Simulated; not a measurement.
**ZrTiO4: the band gap up the ladder of functionals**

An exercise on one series of results from a longer session: the logs are not shown, and one member is left open.

The runs shown are made with an electronic-structure code. PAW datasets, plane waves. The cell comes from a prototype generator: it can be a known phase or a hypothetical one. Spin polarisation is off.

## The system as given

The cell was relaxed beforehand with r2SCAN.

Space group P-4m2 (No. 115), tetragonal; conventional cell a = 3.490 Å, c = 5.208 Å, 10.58 Å³ an atom. Near Zr stand 4 O at 2.01 Å; near Ti stand 4 O at 1.95 Å; near O stand 2 Ti at 1.95 Å; near O stand 2 Zr at 2.01 Å.

Coordinates:

```cif
data_structure
_symmetry_space_group_name_H-M 'P 1'
_symmetry_Int_Tables_number 1
_cell_length_a 3.4904
_cell_length_b 3.4904
_cell_length_c 5.2082
_cell_angle_alpha 90.000
_cell_angle_beta 90.000
_cell_angle_gamma 90.000
_cell_volume 63.45
loop_
_atom_site_label
_atom_site_type_symbol
_atom_site_fract_x
_atom_site_fract_y
_atom_site_fract_z
_atom_site_occupancy
Zr1 Zr 0.00000 0.00000 0.00000 1
Ti1 Ti 0.50000 0.50000 0.50000 1
O1 O 0.50000 0.00000 0.33197 1
O2 O 0.50000 0.00000 0.80804 1
O3 O 0.00000 0.50000 0.66803 1
O4 O 0.00000 0.50000 0.19196 1
```

Set-up of the first run:

Input file input.yaml:

```yaml
crystal:
  lattice:
    - [3.4903855977, 0.0, 0.0]
    - [0.0, 3.4903855977, 0.0]
    - [0.0, 0.0, 5.2082228015]
  atoms:
    - { symbol: Zr, position: [0.0, 0.0, 0.0] }
    - { symbol: Ti, position: [0.5, 0.5, 0.5] }
    - { symbol: O, position: [0.5, 0.0, 0.3319689713] }
    - { symbol: O, position: [0.5, 0.0, 0.8080390068] }
    - { symbol: O, position: [0.0, 0.5, 0.6680310287] }
    - { symbol: O, position: [0.0, 0.5, 0.1919609932] }
kpoints:
  mp_grid: { grid: [8, 8, 6] }
  band_path:
    path:
      - [[0.0, 0.0, 0.0], [7.286082769607e-53, 0.5, -8.848757373339e-68], [0.5, 0.5, -1.226488901883e-33], [0.0, 0.0, 0.0], [2.772047845735e-50, -2.231539191724e-84, 0.5], [2.772047845735e-50, 0.5, 0.5], [0.5, 0.5, 0.5], [2.772047845735e-50, -2.231539191724e-84, 0.5]]
      - [[7.286082769607e-53, 0.5, -8.848757373339e-68], [2.772047845735e-50, 0.5, 0.5]]
      - [[0.5, 0.5, -1.226488901883e-33], [0.5, 0.5, 0.5]]
    npoints: 10
hamiltonian:
  xc: pbe
scf:
  occupations: { method: fermi_dirac, width: 0.02 }
  n_extra_bands: 5
output:
  forces: true
  stress: true
  eigenvalues: true
```

On the command line:

```
$ dft run input.yaml --threads 4 --pin off --max-ram 6451MiB --backend cpu --events-out ev --progress --plain --runs-dir out
```

Among the steps run: PBE band path; Single point with r2SCAN; Single point with HSE06; PBE+SOC at the same geometry; PBE0.

One of the session's tables, all rows but one given; the rest of the session is left out.

| level | gap (eV) |
| --- | --- |
| PBE | 2.43 |
| r2SCAN | 2.81 |
| HSE06 | 3.95 |
| PBE+SOC | ? |
| PBE0 | 4.70 |

Estimate the missing values for PBE+SOC.

**Answer.** gap (eV): 2.42. In the column «gap (eV)» it is the lowest.

Meshes: PBE 8×8×6, r2SCAN 8×8×6, HSE06 4×4×4, PBE+SOC 8×8×6, PBE0 4×4×4

The gap runs from 2.42 eV (PBE+SOC) to 4.70 eV (PBE0). PBE reaches 62 % of the HSE06 value, and r2SCAN 71 %. PBE0 lies 0.75 eV above HSE06, which differs from it by screening the long-range exchange.

Caveats from the session: Warnings in the runs' records: stress scf threshold loose, stress exchange threshold loose.

Timing: 5 timed runs behind this (inputs of 6 atoms) took 4.4 to 52 s of wall time each (median 18 s), on 4 threads of Intel Xeon Platinum 8259CL (Skylake/Cascade Lake). Among them: PBE band structure, 4.4 s; r2SCAN single point, 7.1 s; HSE06 single point, 51 s; PBE0 single point, 52 s. This isn't a like-for-like benchmark. The hosts were shared with other jobs. The program was a development build.
